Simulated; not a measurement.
ZrS2, 3R-MoS2 type (r2SCAN+rVV10 geometry), in the program:

```
Zr S
1.0
     1.78238    1.02906    6.17279
    -1.78238    1.02906    6.17279
     0.00000   -2.05812    6.17279
Zr S
1 2
Direct
  0.99988 0.99988 0.99988
  0.41789 0.41789 0.41789
  0.24889 0.24889 0.24889
```

G0W0@PBE with 255 empty bands, a screening cutoff of 140 eV and a 4×4×4 mesh (PAW, contour deformation) gives 1.048 eV over the mesh points, from a PBE gap of 0.267 eV; it sums over 267 bands with 257 plane waves in the screening and a wave cutoff of 420 eV. The G0W0 figures hold for the stated bands, cutoff and mesh and aren't extrapolated. Note: simulated data, non-magnetic, for a generated structure that need not be the stable one.

Problem. Estimate the gap with starting point LDA.

Solution. 1.001 eV (-0.047 eV), from a Kohn-Sham gap of 0.147 eV.

Problem. Estimate the gap with empty bands 469, screening cutoff 210 eV.

Solution. 1.097 eV (+0.049 eV), from a Kohn-Sham gap of 0.267 eV.

Problem. Estimate the gap with frequency model Godby-Needs pole.

Solution. 1.007 eV (-0.041 eV), from a Kohn-Sham gap of 0.267 eV.

Cost: 4 timed runs behind this (inputs of 3 atoms) took 3.5 to 18 min of wall time each, on 2 threads of AMD EPYC 7R43 (Zen 3). Launch command: `dft run input.yaml --threads 2 --pin off --max-ram 3686MiB --backend cpu --events-out ev --progress --plain --runs-dir out`. The hosts were shared with other jobs. The program was a development build.
